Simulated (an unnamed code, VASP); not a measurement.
**NbH in VASP and in the unnamed code**

```
Nb H
1.0
     5.09837    0.00000    0.00000
    -2.54919    4.41532    0.00000
     0.00000    0.00000    2.83937
Nb H
3 3
Direct
  0.33333 0.33333 0.53915
  0.00000 0.66667 0.53915
  0.66667 0.00000 0.53915
  0.66667 0.66667 0.03915
  0.00001 0.33333 0.03915
  0.33333 0.99999 0.03915
```

Alike in both runs: functional PBE; k mesh 6 × 6 × 4; occupations gaussian, width 0.1 eV; no spin polarisation.

The unnamed code relaxed the structure, and its values are those at the end. VASP's run is a single point on that final structure, the one shown.

```csv
,VASP,unnamed code
version,VASP 6.6.1,unnamed code
potentials or method,"VASP PAW PBE potentials, release 64 (Nb_sv, H)","scalar-relativistic, plane waves, PAW"
plane-wave cutoff (eV),520,420
valence electrons in the cell,42,42
```

The unnamed code gave:

- gap on the k mesh at the Fermi level (eV): none
- pressure (GPa): 0.0

Estimate VASP's values.

gap on the k mesh at the Fermi level (eV): none; pressure (GPa): -0.3.

A gap of «none» marks a metal or a gap that the smearing closes. With one functional, cell and mesh, what is left measures potentials, basis and numerics.

Caveats: the k mesh is coarse (spacing up to 0.55 Å⁻¹), so the values aren't converged.

Run times:

- unnamed code: 112 s of wall time on 1 thread of an Arm Neoverse V2, started by `dft run input.yaml --threads 1 --pin off --max-ram 2560MiB --backend cpu --events-out ev --progress --plain --runs-dir out`.

Each run was timed once on a host shared with other jobs, which can slow it. The unnamed code's time covers its whole relaxation, of 21 steps. The unnamed code was a development build.
